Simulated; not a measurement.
Method: DFT PBE, scalar-relativistic, plane waves, PAW. Several structures of YPO₄ from a search were relaxed, and the powder pattern of one of them was computed from 10° to 70° in 2θ (λ = 1.5406 Å).

Cu Kα1 powder pattern (kinematic, no thermal factors).
2θ (°) (relative intensity): 16.90 (12), 20.52 (27), 23.46 (7), 24.50 (45), 31.37 (100), 31.97 (10), 33.26 (25), 34.18 (3), 37.53 (7), 37.68 (1), 40.85 (26), 41.10 (23), 41.74 (5), 47.65 (27), 47.99 (11), 48.44 (19), 50.23 (5), 52.20 (3), 52.49 (3), 52.71 (8), 54.60 (16), 56.15 (6), 58.25 (15), 58.62 (2), 59.64 (4), 61.58 (2), 63.42 (4), 64.61 (6), 64.81 (6), 65.45 (7), 65.62 (2), 66.67 (4), 66.84 (14), 69.75 (8), 69.83 (5)

Question: Which structure gives it?
A.

```
Y P O
1.0
    -3.48861    3.48861    3.02705
     3.48861   -3.48861    3.02705
     3.48861    3.48861   -3.02705
Y P O
2 2 8
Direct
  0.75000 0.25000 0.50000
  0.00000 0.00000 0.00000
  0.25000 0.75000 0.50000
  0.50000 0.50000 0.00000
  0.08922 0.76331 0.67408
  0.08922 0.41514 0.32592
  0.58486 0.91078 0.67408
  0.23669 0.91078 0.32592
  0.66078 0.48669 0.82592
  0.66078 0.83486 0.17408
  0.16514 0.33922 0.82592
  0.51331 0.33922 0.17408
```

B.

```
Y P O
1.0
    -2.69163    3.78856    3.62966
     2.69163   -3.78856    3.62966
     2.69163    3.78856   -3.62966
Y P O
2 2 8
Direct
  0.50000 0.50000 0.00000
  0.00000 0.50000 0.50000
  0.16650 0.91650 0.25000
  0.83350 0.08350 0.75000
  0.71466 0.20855 0.99389
  0.77586 0.19769 0.57816
  0.88047 0.80231 0.07816
  0.71466 0.72077 0.50611
  0.28534 0.27923 0.49389
  0.22414 0.80231 0.42184
  0.11953 0.19769 0.92184
  0.28534 0.79145 0.00611
```

C.

```
Y P O
1.0
    -2.45778    2.45778    3.02138
     2.45778   -2.45778    3.02138
     2.45778    2.45778   -3.02138
Y P O
1 1 4
Direct
  0.50000 0.50000 0.00000
  0.00000 0.00000 0.00000
  0.02928 0.02928 0.36105
  0.97072 0.33177 0.00000
  0.66823 0.66823 0.63895
  0.33177 0.97072 0.00000
```

Answer: B. Its strongest line, at 2θ = 31.37°, has d = λ/(2 sin θ) = 2.850 Å and is the (1 2 1) reflection of the conventional Imma cell with a = 5.383 Å, b = 7.577 Å, c = 7.259 Å. The others have their strongest lines at 25.5° (I4_1/amd); 25.6° (I-42m). In energy it lies 101 meV/atom above the lowest of those shown.

These are computed cells and needn't be stable.

Run times: 3 of the runs behind this (PBE cell relaxation; inputs of 6 to 12 atoms) took 88 s to 3.9 min of wall time each, on one thread of Arm Neoverse N1. Launch command: `dft run input.yaml --threads 1 --pin off --max-ram 2560MiB --backend cpu --events-out ev --progress --plain --runs-dir out`. The hosts were shared, and the program was a development build.
